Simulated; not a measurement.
## NaTlAs, a cell with some sites substituted

```
Na Tl As
1.0
     4.56269   -0.04482    0.01368
    -2.32016    3.92579   -0.03612
     0.02505   -0.06190    8.28786
Na Tl As
2 2 2
Direct
  0.98793 0.99030 0.00997
  0.97401 0.99291 0.49650
  0.34758 0.66889 0.73520
  0.68259 0.32234 0.24640
  0.28868 0.65860 0.24847
  0.64773 0.31216 0.75750
```

Method: r2SCAN, no spin polarisation; PAW, plane waves to 500 eV, 5×5×2 (shifted by 0.5, 0, 0 steps) mesh, fermi-dirac occupations (width 0.1 eV), atoms fixed.

- Contacts: Tl–As at 2.37 Å: least valence density 0.64 e/Å³ and ELF 0.44 there. Na–Tl at 3.15 Å: least valence density 0.06 e/Å³ and ELF 0.03 there. Na–As at 3.22 Å: least valence density 0.06 e/Å³ and ELF 0.02 there. Both are smooth PAW fields, read partly inside the augmentation spheres.
- Stress: The pressure is 9.3 GPa (compression positive), so with the atoms held at these fractions the cell would first expand; the forces are large, so a full relaxation may end otherwise. The principal stresses -0.1, 10.7, 17.3 GPa differ, so its shape would change too.
- Electronic structure: It is a metal, with about 3.9 states/eV a cell as the mean within 0.25 eV of the Fermi level, mostly As p (31 %), Tl p (31 %) and Tl s (18 %).
- Forces: The largest is on Tl4: 2.84 eV/Å, components (-2.74, -0.73, 0.01). It makes 162° with the line to a nearest neighbour, As5 at 2.37 Å, pointing away from it.
- Charges: Bader charges in e: Na +0.83, Tl -0.05 to +0.01, As -0.81. In the mean Na gives up most and As takes most.

Origin: a cell with some sites substituted, so it need not be a known compound. Caveats: many states at the Fermi level without spin polarisation, so a magnetic state may lie lower; the k mesh is coarse if the cell is a metal; atoms or cell far from equilibrium.

The run behind this (6 atoms in its input) took 1.7 min of wall time on 2 threads (processor not recorded). The program was a development build.
